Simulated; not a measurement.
## SnSe under strain: Electric field gradients

The cell is a COD entry, relaxed with PBE at fixed cell and then changed (z stretched by 2 %, ions relaxed).

```cif
data_structure
_symmetry_space_group_name_H-M 'P 1'
_symmetry_Int_Tables_number 1
_cell_length_a 4.2996
_cell_length_b 4.2996
_cell_length_c 4.2568
_cell_angle_alpha 60.329
_cell_angle_beta 60.329
_cell_angle_gamma 59.343
_cell_volume 55.63
loop_
_atom_site_label
_atom_site_type_symbol
_atom_site_fract_x
_atom_site_fract_y
_atom_site_fract_z
_atom_site_occupancy
Sn1 Sn 0.00000 0.00000 0.00000 1
Se2 Se 0.50000 0.50000 0.50000 1
```

Atom numbers follow the list; atoms alike are taken as one site, whose name carries the number of the first.

The numbers come from a DFT calculation (PBE, plane waves and PAW, scalar-relativistic, 420 eV cutoff, Γ-centred 13×13×13 k-points, Fermi–Dirac smearing 0.02 eV).

C_Q = eQV_zz/h, which is 24.18 MHz for Q = 1 b and V_zz = 10²¹ V/m²; η = (V_xx − V_yy)/V_zz.

```csv
site,atoms (order as listed),first shell,V_zz (10²¹ V/m²),η,C_Q (MHz)
Sn,1,6 Se at 3.01–3.07 Å,2.84,0.00,–
Se,2,6 Sn at 3.01–3.07 Å,0.17,0.00,–
```

An axis of threefold or higher order runs through Sn and Se, so V_zz lies along it and η is zero.

Sn, Se have no stable isotope with a ground-state quadrupole moment in the table, so no C_Q is given.

Without spin–orbit coupling (the program notes it for Sn) the gradients can shift by some per cent, and by up to a factor of two, as the program warns. With a gap of 0.4 eV on this mesh, the gradients can still move by some per cent as the k-mesh gets denser.

The relaxation (1 step) took 7.3 s of wall time (7.3 s of CPU time) and 0.59 GiB at its peak, on 1 thread of Intel Xeon 6975P-C (Granite Rapids) (x86_64; 16 cores open to the job, memory cap 3.0 GiB, no GPU), a shared host with a load of 0.1 a core.
